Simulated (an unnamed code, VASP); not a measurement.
AlP: VASP beside the unnamed code

The input INCAR:

```
  ALGO = Fast
  DIPOL = 0.5 0.5 0.500
  EDIFF = 1E-6
  EDIFFG = -0.01
  ENCUT = 520
  GGA = PE
  IBRION = 2
  IDIPOL = 3
  ISIF = 2
  ISMEAR = 0
  IVDW = 12
  LASPH = True
  LCHARG = False
  LDIPOL = True
  LREAL = False
  LWAVE = False
  NELM = 100
  NSW = 70
  PREC = Accurate
  SIGMA = 0.02
```

File KPOINTS:

```
k-points
0
Gamma
  9 9 1
```

File POSCAR:

```
AlP
1.0
    3.9268568308      0.0000000000      0.0000000000
   -1.9634284154      3.4007577725      0.0000000000
    0.0000000000      0.0000000000     32.6070982713
Al P
2 2
Selective dynamics
Direct
    0.3333333333      0.6666666667      0.4493430984  F F T
    0.8333333333      0.6666666667      0.5506024788  F F T
    0.6666666667      0.3333333333      0.4493975212  T T T
    0.1666666667      0.3333333333      0.5506569016  T T T
```

Input for the unnamed code:

```yaml
crystal:
  lattice:
    - [3.9268568308, 0.0, 0.0]
    - [-1.9634284154, 3.4007577725, 0.0]
    - [0.0, 0.0, 32.6070982713]
  atoms:
    - { symbol: Al, position: [0.3333333333, 0.6666666667, 0.4493430984] }
    - { symbol: P, position: [0.6666666667, 0.3333333333, 0.4493975212] }
    - { symbol: Al, position: [0.8333333333, 0.6666666667, 0.5506024788] }
    - { symbol: P, position: [0.1666666667, 0.3333333333, 0.5506569016] }
  periodic: [true, true, false]
basis:
  ecutwfc: 420
kpoints:
  mp_grid: { grid: [9, 9, 1] }
  band_path:
    path:
      - [0, 0, 0]
      - [0.5, 0, 0]
      - [0.333333333333, 0.333333333333, 0]
      - [0, 0, 0]
    npoints: 8
hamiltonian:
  xc: pbe
  dispersion: d3bj
scf:
  occupations: { method: gaussian, width: 0.02 }
output:
  forces: true
  stress: true
  eigenvalues: true
relax:
  adjacent_minimum: "off"
  f_tol: 0.01
  max_steps: 50
  constraints: [{ sites: [0, 2], fix: xy }]
```

Alike in both runs: task relaxation of the atoms; functional PBE; dispersion D3(BJ); k mesh 9 × 9 × 1; occupations gaussian, width 0.02 eV; no spin polarisation.

|  | VASP | unnamed code |
| --- | --- | --- |
| version | VASP 6.6.1 | unnamed code |
| potentials or method | VASP PAW PBE potentials, release 64 (Al, P) | scalar-relativistic, plane waves, PAW |
| plane-wave cutoff (eV) | 520 | 420 |
| valence electrons in the cell | 16 | 16 |

|  | VASP | unnamed code | unnamed code less VASP |
| --- | --- | --- | --- |
| gap on the k mesh at the Fermi level, each at its own relaxed structure (eV) | 0.88 | 0.87 | -0.007 |
| energy change over the relaxation (meV/atom) | -108 | -107 | +0.6 |

The unnamed code warned: «stress_scf_threshold_loose».

PBE gaps usually lie below the measured ones, often by a third to a half.
